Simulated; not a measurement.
A free-standing honeycomb monolayer of CdSe, relaxed with r2SCAN: 8 runs in a PAW code, each a construction of maximally localised Wannier functions. In-plane lattice: a = 4.413 Å, b = 4.413 Å, γ = 120.0°; thickness between the outer nuclei 0.11 Å. Around Cd lie 3 Se at 2.55 Å; around Se lie 3 Cd at 2.55 Å. The structure was generated, not taken from experiment, and needn't be the ground state; no magnetic order is allowed.

```
Cd Se
1.0
     4.41311    0.00000    0.00000
    -2.20655    3.82186    0.00000
     0.00000    0.00000   24.60000
Cd Se
1 1
Direct
  0.33333 0.66667 0.33106
  0.66667 0.33333 0.33561
```
Periodic in the plane only; c spans the vacuum.

Windows count from the top of the filled bands; a dash means that no such window was set (without an outer window there is no disentanglement).

```csv
functional,SCF mesh,trial orbitals,functions,mesh,window (eV),frozen (eV),Ω total (Å²),Ω invariant (Å²),largest spread (Å²),least projectability,"interpolation miss of the model's filled bands (eV, to the nearest computed level)"
PBE,6×6×1,"Se s, Se p",4,6×6×1,–,–,9.05,8.42,2.38,0.77,0.097
PBE,6×6×1,"Cd d, Se p",8,6×6×1,–,–,11.01,10.56,2.71,0.79,0.093
PBE,6×6×1,Cd d,5,6×6×1,–,–,4.40,4.38,1.07,0.87,0.001
r2SCAN,6×6×1,Cd d,5,6×6×1,–,–,4.37,4.36,1.06,0.87,0.001
PBE+SOC,6×6×1,"Se s, Se p",8,6×6×1,–,–,18.16,16.89,2.38,0.76,–
PBE+SOC,6×6×1,Cd d,10,6×6×1,–,–,8.85,8.82,1.08,0.86,–
```

Q: Estimate from these rows what the further settings give.
```json
{"functional": "r2SCAN", "SCF mesh": "6×6×1", "trial orbitals": "Se s, Se p", "functions": "4", "mesh": "6×6×1", "window (eV)": "–", "frozen (eV)": "–"}
{"functional": "PBE", "SCF mesh": "6×6×1", "trial orbitals": "Se p", "functions": "3", "mesh": "6×6×1", "window (eV)": "–", "frozen (eV)": "–"}
```

A:
```json
{"functional": "r2SCAN", "SCF mesh": "6×6×1", "trial orbitals": "Se s, Se p", "functions": "4", "mesh": "6×6×1", "window (eV)": "–", "frozen (eV)": "–", "Ω total (Å²)": "8.77", "Ω invariant (Å²)": "8.15", "largest spread (Å²)": "2.29", "least projectability": "0.79", "interpolation miss of the model's filled bands (eV, to the nearest computed level)": "0.071"}
{"functional": "PBE", "SCF mesh": "6×6×1", "trial orbitals": "Se p", "functions": "3", "mesh": "6×6×1", "window (eV)": "–", "frozen (eV)": "–", "Ω total (Å²)": "8.79", "Ω invariant (Å²)": "8.54", "largest spread (Å²)": "3.22", "least projectability": "0.77", "interpolation miss of the model's filled bands (eV, to the nearest computed level)": "0.094"}
```

Only the levels marked +SOC include spin-orbit coupling.

Time and hardware: 8 timed runs behind this (inputs of 2 atoms) took 7.6 to 46 s of wall time each (median 12 s), on 4 threads of Arm Neoverse V1. Launch command: `dft run input.yaml --threads 4 --pin off --max-ram 5529MiB --backend cpu --events-out ev --progress --plain --runs-dir out`. The hosts were shared, and the program was a development build.
